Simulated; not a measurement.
## YPt3, a strained cell with displaced atoms

```
Pt Y
1.0
     4.09666   -0.04115   -0.00196
    -0.04115    4.09061   -0.03949
    -0.00196   -0.03949    4.04584
Pt Y
3 1
Direct
  0.00176 0.46511 0.59852
  0.51542 0.99730 0.49536
  0.47268 0.52009 0.97250
  0.94248 0.03818 0.02529
```

Single point with PBE, no spin polarisation. Cutoff 420 eV, PAW datasets, 5×5×5 (shifted by 0, 0.5, 0.5 steps) k mesh, fermi-dirac filling (width 0.1 eV).

(1) Where is the largest force?

(2) How is the charge shared?

(3) What happens at the Fermi level?

(4) What is the formation energy?

(5) What do density and ELF say about some of the short contacts?

(6) Is the cell too large or too small?

Origin: a strained cell with displaced atoms, so it need not be a known compound. Caveats: the k mesh is coarse if the cell is a metal; atoms or cell far from equilibrium.

## Answers

(1) The largest is on Pt1: 5.34 eV/Å, components (-1.07, 2.34, -4.68). It makes 131° with the line to a nearest neighbour, Pt3 at 2.45 Å.

(2) Bader charges in e: Y +1.65, Pt -0.57 to -0.54. In the mean Y gives up most and Pt takes most.

(3) It is a metal, with about 3 states/eV a cell as the mean within 0.25 eV of the Fermi level, mostly Pt d (70 %) and Y d (12 %).

(4) -0.55 eV an atom against the elements' usual phases (free molecules for gases, crystals otherwise, with no correction for O₂ or N₂), so it is bound against them; other compounds may still compete. Relaxing would lower it.

(5) Pt–Pt at 2.46 Å: least valence density 0.69 e/Å³ and ELF 0.32 there. Pt–Y at 2.49 Å: least valence density 0.55 e/Å³ and ELF 0.23 there. Both are smooth PAW fields, read partly inside the augmentation spheres.

(6) The pressure is 21.5 GPa (compression positive), so with the atoms held at these fractions the cell would first expand; the forces are large, so a full relaxation may end otherwise. The principal stresses 12.3, 24.6, 27.5 GPa differ, so its shape would change too.

Cost: the run behind this (4 atoms in its input) took 54 s on 2 threads (processor not recorded). The program was a development build.
